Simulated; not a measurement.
Molecular dynamics on a 2×2×2 supercell (16 atoms) of HgSe (rocksalt), relaxed with r2SCAN. Forces come from r2SCAN: a Langevin thermostat at fixed volume, 200 K, steps of 1 fs. Computed, non-magnetic; the trajectory is short and the cell small, so nothing here is a converged average. The structure comes from a prototype and may be hypothetical.

```yaml
crystal:
  lattice:
    - [0.0, 5.7386333928, 5.7386333928]
    - [5.7386333928, 0.0, 5.7386333928]
    - [5.7386333928, 5.7386333928, 0.0]
  atoms:
    - { symbol: Hg, position: [0.0, 0.0, 0.0] }
    - { symbol: Se, position: [0.25, 0.25, 0.25] }
    - { symbol: Hg, position: [0.0, 0.0, 0.5] }
    - { symbol: Se, position: [0.25, 0.25, 0.75] }
    - { symbol: Hg, position: [0.0, 0.5, 0.0] }
    - { symbol: Se, position: [0.25, 0.75, 0.25] }
    - { symbol: Hg, position: [0.0, 0.5, 0.5] }
    - { symbol: Se, position: [0.25, 0.75, 0.75] }
    - { symbol: Hg, position: [0.5, 0.0, 0.0] }
    - { symbol: Se, position: [0.75, 0.25, 0.25] }
    - { symbol: Hg, position: [0.5, 0.0, 0.5] }
    - { symbol: Se, position: [0.75, 0.25, 0.75] }
    - { symbol: Hg, position: [0.5, 0.5, 0.0] }
    - { symbol: Se, position: [0.75, 0.75, 0.25] }
    - { symbol: Hg, position: [0.5, 0.5, 0.5] }
    - { symbol: Se, position: [0.75, 0.75, 0.75] }
kpoints:
  mp_grid: { grid: [2, 2, 2] }
hamiltonian:
  xc: r2scan
scf:
  occupations: { method: fermi_dirac, width: 0.02 }
md:
  ensemble: nvt_langevin
  temperature: 200
  timestep: 1.0
  n_steps: 20
  initial_velocities: maxwell_boltzmann
  seed: 2316
```

Command: `dft run input.yaml --threads 4 --pin off --max-ram 3686MiB --backend cpu --events-out ev --progress --plain --runs-dir out`. It ended after 7.7 min on 4 threads of Arm Neoverse N1, with other jobs on the host, load about 0.8 per core; peak host memory 2.9 GiB.

```
step  t (fs)  T (K)  free energy F from step 0 (meV/atom)  kinetic energy (meV/atom)  largest force (eV/Å)
   0       0    188                                   0.0                       24.2                  0.00
   1       1    193                                   0.0                       25.0                  0.02
   2       2    188                                   0.0                       24.3                  0.04
   3       3    196                                   0.1                       25.4                  0.06
   4       4    190                                   0.1                       24.6                  0.08
   5       5    188                                   0.2                       24.4                  0.10
   6       6    189                                   0.3                       24.4                  0.12
   7       7    185                                   0.3                       23.9                  0.13
   8       8    185                                   0.5                       24.0                  0.15
   9       9    194                                   0.6                       25.1                  0.17
  10      10    198                                   0.7                       25.6                  0.19
  11      11    189                                   0.9                       24.4                  0.21
  12      12    178                                   1.0                       23.0                  0.23
  13      13    177                                   1.2                       22.8                  0.25
  14      14    179                                   1.4                       23.1                  0.26
```

The temperature starts at 188 K, is lowest at step 13 (177 K, 13 fs) and ends at 179 K. By the last step the atoms have moved 0.03 Å in the root mean square, the drift of the whole cell taken out, 0.07 Å at most. The job's limit cut the run after 14 of 20 steps.

Positions (Å) and forces (eV/Å) at step 14:
```
Hg   0.013   0.000   0.000    -0.038  -0.045  -0.043
Se   2.832   2.861   2.807     0.011   0.082   0.189
Hg   2.853   2.860   0.007     0.058   0.073  -0.072
Se   5.756   5.731   2.882    -0.112  -0.009  -0.078
Hg   2.876   0.011   2.865     0.016  -0.049   0.023
Se   5.740   2.873   5.724    -0.156  -0.043  -0.007
Hg   5.733   2.880   2.877    -0.022  -0.030  -0.027
Se   8.604   5.752   5.730     0.116   0.057   0.011
Hg  -0.001   2.866   2.878    -0.057   0.042   0.017
Se   2.882   5.761   5.739    -0.093  -0.232  -0.078
Hg   2.854   5.726   2.866     0.047   0.038  -0.008
Se   5.725   8.588   5.759     0.120   0.155  -0.068
Hg   2.874   2.872   5.761    -0.045   0.002  -0.058
Se   5.743   5.764   8.578    -0.032  -0.073   0.089
Hg   5.743   5.726   5.709     0.015   0.035   0.082
Se   8.598   8.614   8.626     0.173  -0.001   0.030
```
